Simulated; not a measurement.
Method: DFT PBE, scalar-relativistic, plane waves, PAW, and for the lanthanide a 4f-in-core norm-conserving potential. Settings: cutoff 630 eV, Γ-centred meshes spaced at most about 0.3 Å⁻¹, and about 0.25 Å⁻¹ or finer for metals (2π included), Gaussian smearing. No spin polarisation.

Each guess is relaxed in cell and atoms at zero pressure, on a coarse mesh first where it starts far from rest and then on a converged one. The steps can't lower the symmetry of the start, but it can rise. Energies are static (0 K, no zero-point motion).

Two unrelaxed guesses for Dy3I2:

A.

```
CELL_PARAMETERS angstrom
5.24606 0.00000 0.00000
0.00000 5.24606 0.00000
0.00000 0.00000 7.17324
ATOMIC_POSITIONS crystal
Dy 0.50000 0.50000 0.65084
Dy 0.50000 0.50000 0.34916
Dy 0.50000 0.50000 0.00000
I 0.00000 0.00000 0.50000
I 0.00000 0.00000 0.00000
```

B.

```
CELL_PARAMETERS angstrom
5.52698 0.00000 0.00000
0.00000 5.52698 0.00000
0.00000 0.00000 5.52698
ATOMIC_POSITIONS crystal
Dy 0.50000 0.00000 0.00000
Dy 0.00000 0.50000 0.00000
Dy 0.00000 0.00000 0.50000
I 0.50000 0.50000 0.50000
I 0.00000 0.00000 0.00000
```

Problem. Do they relax into the same structure? If not, which is lower?

Solution. No. A ends lower, by 0.36 eV/atom. A: P4/mmm at 39.5 Å³/atom → P4/mmm at 34.5 Å³/atom; B: Pm-3m at 33.8 Å³/atom → Pm-3m at 36.6 Å³/atom. Counting I atoms around Dy (those within 1.25 times the shortest such distance or 1.15 times the sum of covalent radii, 1.27 where that leaves under three; a plus sign parts nearer from farther groups), the end of A has Dy 4 and the end of B has Dy 2+4. End of A. Conventional cell: a = 4.153 Å, c = 10.014 Å. Dy on a site of symmetry 4mm has 2 Dy at 3.33–3.36 Å and 4 I at 3.38 Å; Dy on a site of symmetry 4/mmm is surrounded by 4 I at 2.94 Å and 2 Dy at 3.33 Å; around I on its first site lie 8 Dy at 3.38 Å; 1 more site not described. End of B. Conventional cell: a = 5.675 Å. Dy has 2 I at 2.84 Å, 4 I at 4.01 Å and 8 Dy at 4.01 Å; I on its first site is surrounded by 12 Dy at 4.01 Å; I on its second site is surrounded by 6 Dy at 2.84 Å.

Ends held by symmetry can be saddle points. Neither end is the lowest form computed: that has space group R32 (No. 155) and lies 0.35 eV/atom below the better end. These runs have no spin–orbit coupling, which can matter for I. In P4/mmm, Pm-3m an odd number of valence electrons (the lanthanide is held trivalent, its 4f shell in the core) allows no gap without spin; another valence of the lanthanide, a larger cell or a magnetic state could open one. Some candidate types were left out of the draw beforehand, so a known form may be missing.

The lanthanide is trivalent by construction, without f bands, f moments or other valences.
